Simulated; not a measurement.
**Relaxing an invented KRb structure**

All numbers below come from DFT PBE, scalar-relativistic, plane waves, PAW. Cutoff 420 eV, Gaussian smearing, Γ-centred meshes. Cell and atoms relax on a converged mesh. In metals the finer mesh still leaves noise of several meV/atom or more. The steps can't lower the symmetry of their start. No spin polarisation.

The guess for KRb was made by a generator: close-packed layers stacked AB (P-6m2, No. 187) (elements of the layers in order: Rb K). Its size is a rough estimate.

```cif
data_structure
_symmetry_space_group_name_H-M 'P 1'
_symmetry_Int_Tables_number 1
_cell_length_a 4.9172
_cell_length_b 4.9172
_cell_length_c 7.5040
_cell_angle_alpha 90.000
_cell_angle_beta 90.000
_cell_angle_gamma 120.000
_cell_volume 157.13
loop_
_atom_site_label
_atom_site_type_symbol
_atom_site_fract_x
_atom_site_fract_y
_atom_site_fract_z
_atom_site_occupancy
K1 K 0.33333 0.66667 0.50000 1
Rb1 Rb 0.00000 0.00000 0.00000 1
```

Formation energies are uncorrected and refer to the elements' standard structures at the same level.

Question: What does it relax into?

Answer: The symmetry stays P-6m2 (No. 187). The volume per atom grows by 5.8 %, from 78.6 to 83.1 Å³. The shortest distance goes from 4.71 Å (K–Rb) to 4.88 Å (K–Rb). Conventional cell: a = 4.920 Å, c = 7.931 Å. K has 6 Rb at 4.88 Å and 6 K at 4.92 Å; Rb has 6 K at 4.88 Å and 6 Rb at 4.92 Å.

Space group P-6m2 (No. 187). a = 4.920 Å, b = 4.920 Å, c = 7.931 Å, α = 90.00°, β = 90.00°, γ = 120.00°
| atom | site | symmetry | x | y | z |
| --- | --- | --- | --- | --- | --- |
| K | 1b | -6m2 | 0.0000 | 0.0000 | 0.5000 |
| Rb | 1e | -6m2 | 0.6667 | 0.3333 | 0.0000 |

Question: How does it come out in energy, and is it a metal?

Answer: The formation energy is 0.00 eV/atom and the gap on the 12×12×8 mesh of the 2-atom cell is 0 eV (a metal).

The formation energy is too near zero to say whether this cell lies below the elements.

The last run used Gaussian smearing of 0.10 eV. The k mesh leaves some 4 meV/atom of noise in the energy of each metallic cell. Symmetry constrained the relaxation, so the result can be a saddle point.

Wall times with 2 atoms in the input, where recorded: PBE single point, 4.3 s; PBE cell relaxation, 4.3 min. They ran on one thread of AMD EPYC (Zen 3). Launch command: `dft run input.yaml --threads 1 --pin off --max-ram 2560MiB --backend cpu --events-out ev --progress --plain --runs-dir out`. This isn't a like-for-like benchmark. The hosts were shared, so the times are rough. The program was a development build.
